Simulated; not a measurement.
All numbers below come from DFT PBE, scalar-relativistic, plane waves, PAW. All cells share a 420 eV cutoff and Γ-centred k meshes spaced at most about 0.3 Å⁻¹ (about 0.25 or finer for metals, 2π included). No spin polarisation.

Each guess is relaxed in cell and atoms at zero pressure, on a coarse mesh first where it starts far from rest and then on a converged one. The steps can't lower the symmetry of the start, but it can rise. Energies are static (0 K, no zero-point motion).

Two unrelaxed guesses for AlB2As3:

Guess 1.

```yaml
crystal:
  lattice:
    - [2.62124, -4.73491, 0.00000]
    - [2.62124, 4.73491, 0.00000]
    - [0.00000, 0.00000, 4.37492]
  atoms:
    - { symbol: Al, position: [0.00000, 0.00000, 0.00000] }
    - { symbol: B, position: [0.50000, 0.00000, 0.50000] }
    - { symbol: B, position: [0.00000, 0.50000, 0.50000] }
    - { symbol: As, position: [0.50000, 0.50000, 0.50000] }
    - { symbol: As, position: [0.66788, 0.33212, 0.00000] }
    - { symbol: As, position: [0.33212, 0.66788, 0.00000] }
```

Guess 2.

```yaml
crystal:
  lattice:
    - [4.57718, 0.00000, 0.00000]
    - [-2.28859, 3.96396, 0.00000]
    - [0.00000, 0.00000, 5.85224]
  atoms:
    - { symbol: Al, position: [0.00000, 0.00000, 0.50000] }
    - { symbol: B, position: [0.00000, 0.00000, 0.24536] }
    - { symbol: B, position: [0.00000, 0.00000, 0.75464] }
    - { symbol: As, position: [0.33333, 0.66667, 0.50000] }
    - { symbol: As, position: [0.66667, 0.33333, 0.50000] }
    - { symbol: As, position: [0.00000, 0.00000, 0.00000] }
```

**Question.** Where do they end, and which end is lower?

**Answer.** Guess 1 ends lower, by 0.66 eV/atom. Guess 1: Cmmm at 18.1 Å³/atom → Cmmm at 16.0 Å³/atom; Guess 2: P6/mmm at 17.7 Å³/atom → P6/mmm at 25.7 Å³/atom. The shortest distance is 1.64 Å (B–B) in the end of guess 1 and 1.83 Å (B–As) in the end of guess 2. The end of guess 1 holds B–B chains (shortest 1.64 Å); in the end of guess 2 the shortest B–B distance is 3.66 Å. End of guess 1. Conventional cell: a = 3.281 Å, b = 14.393 Å, c = 4.068 Å. Al has 8 As at 2.61–2.69 Å and 2 Al at 3.28 Å; B is surrounded by 2 B at 1.64 Å and 4 As at 2.64 Å; around As on a site of symmetry mmm lie 4 Al at 2.61 Å and 4 As at 2.95 Å; 1 more site not described. End of guess 2. Conventional cell: a = 4.798 Å, c = 7.727 Å. Around Al lie 2 B at 2.04 Å and 6 As at 2.77 Å; around B lie 1 As at 1.83 Å, 1 Al at 2.04 Å and 6 As at 3.44 Å; As on a site of symmetry -6m2 has 3 As at 2.77 Å, 3 Al at 2.77 Å and 6 B at 3.44 Å; 1 more site not described.

Ends held by symmetry can be saddle points. Neither end is the lowest form computed: that has Al and B ordered on zinc blende sites, space group I-4m2 (No. 119) and lies 0.48 eV/atom below the better end. Even the lowest of the cells shown lies +0.48 eV/atom against the elements. Some types were kept out of the candidates beforehand, so the set may lack a known form.
